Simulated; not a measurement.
A 6-atom cell of BaMgF4 built on the fluorite structure (relaxed group R-3m) was relaxed with 3 functionals in a plane-wave code, cell and atoms free, the symmetry of the start kept (meshes: PBE 8×8×8, r2SCAN 6×6×6, PBEsol 6×6×6). (Calculated; spin-unpolarised; the phase may be known or hypothetical.)

The PBE result:
```
Mg F Ba
1.0
     2.07531    1.19818    6.16290
    -2.07531    1.19818    6.16290
     0.00000   -2.39637    6.16290
Mg F Ba
1 4 1
Direct
  0.00000 0.00000 0.00000
  0.10752 0.10752 0.10752
  0.35951 0.35951 0.35951
  0.64049 0.64049 0.64049
  0.89248 0.89248 0.89248
  0.50000 0.50000 0.50000
```

It is trigonal, R-3m (No. 166); a = 4.151 Å, c = 18.489 Å in the conventional setting, 15.32 Å³ an atom. Around Mg lie 8 F at 1.99–2.44 Å; around F lie 1 Mg at 1.99 Å and 3 Ba at 2.63 Å; around F lie 3 Mg at 2.44 Å and 3 F at 2.58 Å and 1 Ba at 2.60 Å; around Ba lie 8 F at 2.60–2.63 Å.

Problem. Order the functionals by the relaxed volume, smallest first.
A. PBEsol
B. r2SCAN
C. PBE

Solution. A (14.63 Å³/atom), B (14.79 Å³/atom), C (15.32 Å³/atom).

Problem. How does the cell change with PBEsol?

Solution. a = 4.070 Å, c = 18.353 Å; the volume differs by -4.5 % from PBE's. Mg is surrounded by 8 F at 1.98–2.40 Å; F is surrounded by 1 Mg at 1.98 Å and 3 Ba at 2.59 Å; F is surrounded by 3 Mg at 2.40 Å and 3 F at 2.54 Å and 1 Ba at 2.57 Å (further sites aren't listed).

Problem. How does the cell change with r2SCAN?

Solution. a = 4.089 Å, c = 18.383 Å; the volume differs by -3.5 % from PBE's. Around Mg lie 8 F at 1.96–2.41 Å; around F lie 1 Mg at 1.96 Å and 3 Ba at 2.60 Å; around F lie 3 Mg at 2.41 Å and 3 F at 2.54 Å and 1 Ba at 2.60 Å (further sites aren't listed).

Problem. Held at the r2SCAN cell, what mean stress does PBE find, and does its sign point to its own minimum?

Solution. Yes. PBE +2.52 GPa, and its relaxed volume is +3.6 % from r2SCAN's. Compression counts positive, so a positive stress asks for a larger cell.

Wall time of the runs with 6 atoms in the input: PBE band structure, 6.8 s; PBEsol relaxation, 21 s; r2SCAN relaxation, 23 s; PBE relaxation, 48 s. They ran on 4 threads of Intel Xeon Platinum 8259CL (Skylake/Cascade Lake). Launch command: `dft run input.yaml --threads 4 --pin off --max-ram 6451MiB --backend cpu --events-out ev --progress --plain --runs-dir out`. Each time covers all that its run computed. The hosts were shared, so the times are rough. The program was a development build.
